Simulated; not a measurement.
# Al3Pd2: from a guess to a relaxed structure

Level of theory: DFT PBE, scalar-relativistic, plane waves, PAW. Cutoff 420 eV, Gaussian smearing, Γ-centred meshes. Cell and atoms relax first on a coarse mesh and then on a finer one. In between, the cell is made exact in the group found at 0.06 Å. In metals the finer mesh still leaves noise of several meV/atom or more. The steps can't lower the symmetry of their start. No spin polarisation in the relaxation; trial moments died out in a coarse test.

A trial structure of Al3Pd2 was built thus: random cell by space group and Wyckoff sites (P4/mmm, No. 123). The dimensions are guesses.

```yaml
crystal:
  lattice:
    - [3.47248, 0.00000, 0.00000]
    - [0.00000, 3.47248, 0.00000]
    - [0.00000, 0.00000, 6.30210]
  atoms:
    - { symbol: Al, position: [0.00000, 0.00000, 0.72437] }
    - { symbol: Al, position: [0.00000, 0.00000, 0.27563] }
    - { symbol: Al, position: [0.00000, 0.00000, 0.00000] }
    - { symbol: Pd, position: [0.00000, 0.50000, 0.00000] }
    - { symbol: Pd, position: [0.50000, 0.00000, 0.00000] }
```

Energies over the elements count from the elements' standard structures at the same level, with no fitted energy shifts.

Problem. Which structure results?

Solution. The symmetry stays P4/mmm (No. 123). The volume per atom grows by 104.6 %, from 15.2 to 31.1 Å³. The shortest distance goes from 1.74 Å (Al–Pd and Al–Al) to 2.30 Å (Al–Pd). The ratio c/a of the conventional cell changes by a factor of 0.88. The energy falls by about 5.3 eV/atom (the start's value is from the coarse mesh). Conventional cell: a = 4.600 Å, c = 7.347 Å. Al on a site of symmetry 4mm is surrounded by 2 Al at 2.41–2.53 Å; Al on a site of symmetry 4/mmm has 4 Pd at 2.30 Å and 2 Al at 2.41 Å; Pd has 2 Al at 2.30 Å.

```
Al Pd
1.0
     4.59965    0.00000    0.00000
     0.00000    4.59965    0.00000
     0.00000    0.00000    7.34714
Al Pd
3 2
Direct
  0.00000 0.00000 0.67204
  0.00000 0.00000 0.32796
  0.00000 0.00000 0.00000
  0.00000 0.50000 0.00000
  0.50000 0.00000 0.00000
```

Problem. How does it come out in energy, and is it a metal?

Solution.

| Property | Result |
| --- | --- |
| Energy over the elements | +0.76 eV/atom |
| Gap on the 8×8×6 mesh of the 5-atom cell | 0 eV (a metal) |

The separate elements lie lower, so it is unstable against them.

The last run used Gaussian smearing of 0.10 eV. Symmetry constrained the relaxation, so the result can be a saddle point. Another cell of Al3Pd2 relaxed alike, in P-4m2, lies 1.30 eV/atom lower, so this cell isn't the stable form at this level.

Wall time of the runs with 5 atoms in the input, where recorded: PBE single point (2 runs), 7.2 to 31 s each; PBE cell relaxation (3 runs), 1.8 to 2.6 min each. They ran on one thread of Intel Xeon at 2.5 GHz (Skylake/Cascade Lake). Launch command: `dft run input.yaml --threads 1 --pin off --max-ram 2560MiB --backend cpu --events-out ev --progress --plain --runs-dir out`. Each time covers all that its run computed. The hosts were shared with other jobs. The program was a development build.
